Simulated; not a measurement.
An input:

```yaml
crystal:
  lattice:
    - [2.5951465025, 0.0, 0.0]
    - [0.0, 2.5951465025, 0.0]
    - [0.0, 0.0, 2.5951465025]
  atoms:
    - { symbol: As, position: [0.0, 0.0, 0.0] }
hamiltonian:
  xc: r2scan
  pseudopotentials:
    kind: paw
    paw:
      As: "pseudopotentials/As.paw"
basis:
  ecutwfc: 500
  fft_grid_basis: typed
kpoints:
  mp_grid: { grid: [13, 13, 13], shift: [0, 0, 0] }
magnetization:
  spin_polarized: false
scf:
  occupations: { method: fermi_dirac, width: 0.1 }
  lower_state_search: "off"
output:
  stress: true
```

Output

```
Engine: dft, x86_64-unknown-linux-gnu
Pseudopotentials: kind: paw
Pseudopotential: As, paw, valence charge 15, recommended cutoff 500 eV (meta_gga) 
Functional definition: r2SCAN
  parameter k0 = 0.174
  parameter k1 = 0.065
  parameter a1 = 4.9479
  exchange = r2scan_x(k0 = k0, k1 = k1, a1 = a1)
  correlation = r2scan_c
Crystal: 1 atoms, lattice volume = 17.478 Å³
Basis set: ecut = 500 eV, 461 PW (Γ), exchange–correlation on 80×80×80 points (64 copies of the dense FFT grid, shifted against one another)
Bands: 12, of which v1, the nominal top of the filled ones, is band 8 counted from 1 (7 counted from 0)
Symmetry: 48 space group operations
Space group: Pm-3m (ITA 221), of the structure as read, at distance tolerance 2.6e-5 Å
k-points: 84 of 2197
Non-local potential: As, projectors of the file, l = 0: 2, l = 1: 2, l = 2: 3, l = 3: 1
PAW form: soft (Blöchl's): semilocal exchange-correlation on the pseudo side does not see the compensation charge
PAW frozen core: As, regenerated for the run's functional (the file was generated under x = pbe(κ = 0.804, μ = 0.2195149727645171), c = pbe(β = 0.06672455060314922))
PAW one-centre angular grid: As, 590 points (default); XC on 160 Gauss nodes
Initial density: superposition of atomic densities (neutral atoms: chi_scale 0, normalization atom), corrected by the library's trained network
Initial wavefunctions: pseudopotential atomic-orbital guess
Functional: x = r2scan, c = r2scan; τ floored in thin density (d = 2e-4 eV/Å³)
SCF iter   1: F=-4864.337751 eV  HF=-4864.320607 eV  |F-HF|=1.71e-2  |Δ(HF+E_count)|=         —  Δρ=3.54e-3  dr2=1.89e-3  dr2_τ=1.68e-3  ethr=1.77e-3  ⟨swp⟩=5.1  Hψ=6318  notcnv=0
SCF iter   2: F=-4864.340538 eV  HF=-4864.340218 eV  |F-HF|=3.20e-4  |Δ(HF+E_count)|=   1.96e-2  Δρ=2.21e-3  dr2=6.43e-4  dr2_τ=9.91e-6  ethr=1.26e-5  ⟨swp⟩=2.0  Hψ=3000  notcnv=0  defer=24
SCF iter   3: F=-4864.340569 eV  HF=-4864.340532 eV  |F-HF|=3.77e-5  |Δ(HF+E_count)|=   3.13e-4  Δρ=8.47e-4  dr2=8.56e-5  dr2_τ=1.85e-6  ethr=4.29e-6  ⟨swp⟩=1.1  Hψ=1338  notcnv=0  defer=24
SCF iter   4: F=-4864.340572 eV  HF=-4864.340572 eV  |F-HF|=4.08e-8  |Δ(HF+E_count)|=   4.01e-5  Δρ=4.59e-5  dr2=1.23e-7  dr2_τ=9.20e-9  ethr=5.70e-7  ⟨swp⟩=1.9  Hψ=1144  notcnv=0  defer=24
iter 5 did not close the SCF: its close was put off for the readings that it lacked (scf_convergence_deferred on its scf_iter line)
SCF iter   5: F=-4864.340572 eV  HF=-4864.340572 eV  |F-HF|=5.24e-9  |Δ(HF+E_count)|=   9.22e-8  Δρ=4.61e-6  dr2=4.18e-9  dr2_τ=5.62e-11  ethr=8.19e-10  ⟨swp⟩=2.0  Hψ=1618  notcnv=0  defer=24
SCF iter   6: F=-4864.340572 eV  HF=-4864.340572 eV  |F-HF|=3.27e-11  |Δ(HF+E_count)|=   2.14e-9  Δρ=6.00e-7  dr2=5.50e-11  dr2_τ=9.06e-13  ethr=2.79e-11  ⟨swp⟩=1.0  Hψ=2952  notcnv=0
SCF 1 converged in 6 iterations: F = -4864.340572 eV  dr2 = 5.50e-11
SCF converged after 6 iterations
Free energy (F): -4864.340572 eV
Harris-Foulkes:  -4864.340572 eV  (|F-HF|=3.27e-11)
Internal energy: -4864.332444 eV  (E = F + TS)
E sigma→0 (E₀):  -4864.336508 eV
Entropy (-TS):   -0.008128 eV (-8.128 meV/atom)
Fermi energy:    13.955944 eV
--- Per-component energies (eV) ---
  E_band       = -196.536695
  E_kinetic    = 104.994051
  E_local      = -1437.600122  (includes V_loc(G=0)·N_el)
  E_nonlocal   = -669.871971
  E_hartree    = 833.504572
  E_xc         = -75.334146
  E_vxc        = -86.135398  (∫ρ·V_xc dr)
  E_paw        = -1847.450158  (= ΣΔE_a)
  E_vpaw       = 220.538677  (= ΣTr[D̂ρ^β])
  E_aug_tail   = -0.000005  (compensation charges beyond the density's cutoff)
  E_vtau       = 4.529084  (kinetic-family band-sum trace: ∫τ·v_τ [+ j·A + Jᵃ·Aᵃ] dr)
  E_ewald      = -1771.117257
  E_core_change = -1.457408  (= ΣΔE_core)
  E_smearing   = -0.008128  (= −TS)
  E_closure    = -0.000000  (closes the sum)
  Σ components = -4864.340572   (vs F -4864.340572, Δ=0.00e0)
--- Stress (GPa, compression-positive) ---
       14.830960       0.000000       0.000000
        0.000000      14.830960       0.000000
        0.000000       0.000000      14.830960
  P = ⅓ Tr σ = 14.8310 GPa (148.310 kbar)
```

Command:

```sh
dft run input.yaml --threads 1 --pin off --max-ram 3584MiB --backend cpu --events-out ev --progress --plain --runs-dir out
```

On 1 thread of Intel(R) Xeon(R) Platinum 8259CL CPU @ 2.50GHz (Skylake/Cascade Lake) (shared host) this took about 4.6 s of wall time and 4.6 s of CPU time.
